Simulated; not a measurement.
A relaxed cell of ZnCl2 is given with its symmetry left out. The cell was found from a structure generator's guess, not taken from experiment.

Theory: DFT PBE, scalar-relativistic, plane waves, PAW. Cutoff 420 eV, Γ-centred mesh, Gaussian smearing, no spin polarisation.

```
CELL_PARAMETERS angstrom
0.00000 5.27102 5.27102
5.27102 0.00000 5.27102
5.27102 5.27102 0.00000
ATOMIC_POSITIONS crystal
Zn 0.75000 0.75000 0.75000
Zn 0.50000 0.50000 0.50000
Cl 0.62500 0.62500 0.12500
Cl 0.12500 0.62500 0.62500
Cl 0.62500 0.62500 0.62500
Cl 0.62500 0.12500 0.62500
```

Energies over the elements count from the elements' standard structures at the same level (Cl₂ as a molecule), with no fitted energy shifts.

(1) What space group does it have?

(2) How far does it lie from the elements in energy?

(3) Is it a metal?

## Answers

(1) Fd-3m (No. 227), the beta-cristobalite type. Conventional cell: a = 10.542 Å. Zn is surrounded by 4 Cl at 2.28 Å; Cl has 2 Zn at 2.28 Å.

(2) −1.033 eV/atom. Whether it is stable depends on the other phases of the system, which aren't compared here.

(3) No, the gap on the 4×4×4 mesh is 2.65 eV.

The last run used a 4×4×4 mesh for its 6-atom cell and Gaussian smearing of 0.02 eV. Kohn–Sham gaps at this level usually fall short of measured ones. Symmetry constrained the relaxation, so the result can be a saddle point.

Wall time of the runs with 6 atoms in the input, where recorded: PBE single point, 4.3 s; PBE cell relaxation (2 runs), 21 to 49 s each. They ran on one thread of Arm Neoverse V1. The times give a sense of scale, and aren't a controlled comparison. The hosts were shared with other jobs. The program was a development build.
